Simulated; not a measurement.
Level of theory: DFT PBE, scalar-relativistic, plane waves, PAW. Cutoff 420 eV, Γ-centred meshes of about 0.25 Å⁻¹ or finer for metals and 0.3 Å⁻¹ for insulators (2π included), Gaussian smearing. Collinear spin where magnetic atoms keep a moment.

Relaxed structures of IrPt₂, with energies over the first row. Coordination counts all near atoms (those within 1.25 times the shortest distance at each site).

```json
{"#": "1", "form": "P4/nmm", "sites": "Ir 2c; Pt 2c, 2c", "V (Å³/atom)": "15.3", "coordination": "Ir 12, Pt 12", "ΔE (meV/atom)": "0", "moments": "no moments"}
{"#": "2", "form": "P-3m1", "sites": "Ir 2d; Pt 2c, 2d", "V (Å³/atom)": "15.3", "coordination": "Ir 12, Pt 12", "ΔE (meV/atom)": "3", "moments": "no moments"}
{"#": "3", "form": "I4/mmm", "sites": "Ir 2a; Pt 4e", "V (Å³/atom)": "15.3", "coordination": "Ir 12, Pt 12", "ΔE (meV/atom)": "67", "moments": "no moments"}
{"#": "4", "form": "Immm", "sites": "Ir 2a; Pt 4i", "V (Å³/atom)": "15.2", "coordination": "Ir 12, Pt 12", "ΔE (meV/atom)": "81", "moments": "no moments"}
```

A further structure, relaxed alike (no moments):

```
CELL_PARAMETERS angstrom
2.79533 0.00000 0.00000
-1.39766 2.42082 0.00000
0.00000 0.00000 6.76420
ATOMIC_POSITIONS crystal
Ir 0.00000 0.00000 0.00000
Pt 0.33333 0.66667 0.32843
Pt 0.66667 0.33333 0.67157
```

**Question.** Where does it fall in the ranking, and at what energy?

**Answer.** It falls between rows 2 and 3, 54 meV/atom above row 1, with space group P-3m1 (No. 164) and 15.3 Å³/atom. Counting all near atoms, this cell and row 1 both have Ir 12, Pt 12. Around Ir lie 6 Pt at 2.75 Å and 6 Ir at 2.80 Å; around Pt lie 3 Ir at 2.75 Å and 9 Pt at 2.80–2.83 Å.

The k mesh leaves some 4 meV/atom of noise in the energy of each metallic cell. Spin–orbit coupling, which can matter for Ir and Pt, is left out. Trial moments fell under 0.15 μB along the way in P4/nmm, P-3m1, I4/mmm and Immm; another start might hold them. With atoms moved at random, row 1 and the further cell came back. Row 2, row 3 and row 4 had no clear such test and can be saddle points.

Wall times, where recorded: PBE single point (5 runs, 3 to 6 atoms), 5.8 to 18 s each on one thread; PBE cell relaxation (5 runs, 3 to 6 atoms), 66 s to 2 min each on one thread; PBE phonon run, 23 min on 3 threads. They ran on Intel Xeon Platinum 8488C (Sapphire Rapids). Launch command of the longest: `dft run input.yaml --threads 3 --pin off --max-ram 7680MiB --backend cpu --events-out ev --progress --plain --runs-dir out`. This isn't a like-for-like benchmark. The hosts were shared, so the times are rough. The program was a development build.
